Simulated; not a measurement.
HfSn2O6 (P-3m1) at 3 levels of theory

One geometry, relaxed with PBE; plane waves with PAW potentials, scalar-relativistic. No spin polarisation. Gaps are the least over mesh and band path; pressure is positive in compression.

```xyz
9
Lattice="3.5633 0.0000 0.0000 -1.7816 3.0859 0.0000 0.0000 0.0000 9.2186" Properties=species:S:1:pos:R:3 pbc="T T T"
Hf    0.0000    0.0000    4.6093
Sn    1.7816    1.0286    7.6708
Sn    0.0000    2.0572    1.5478
O     0.0000    0.0000    6.8803
O     0.0000    2.0572    3.8420
O     1.7816    1.0286    0.7722
O     1.7816    1.0286    5.3766
O     0.0000    0.0000    2.3383
O     0.0000    2.0572    8.4465
```

```
 level  cutoff (eV)   k mesh  gap (eV)  pressure (GPa)
   PBE          420  12×12×4      1.28             0.0
r2SCAN          500  12×12×4      1.75            -8.0
PBEsol          420  12×12×4      1.21            -7.0
```

Spin-orbit coupling matters for the bands of heavy elements and is left out.

It was reached by relaxing an invented guess, and it needn't be the stable form of this composition.

Wall-clock times with 9 atoms in the input, where recorded: PBE cell relaxation, 66 s; PBEsol single point, 2.8 min; PBE single point, 3.2 min; r2SCAN single point, 3.5 min. They ran on one thread of Intel Xeon at 2.7 GHz. Each time covers all that its run computed. The hosts were shared, so the times are rough. The program was a development build.
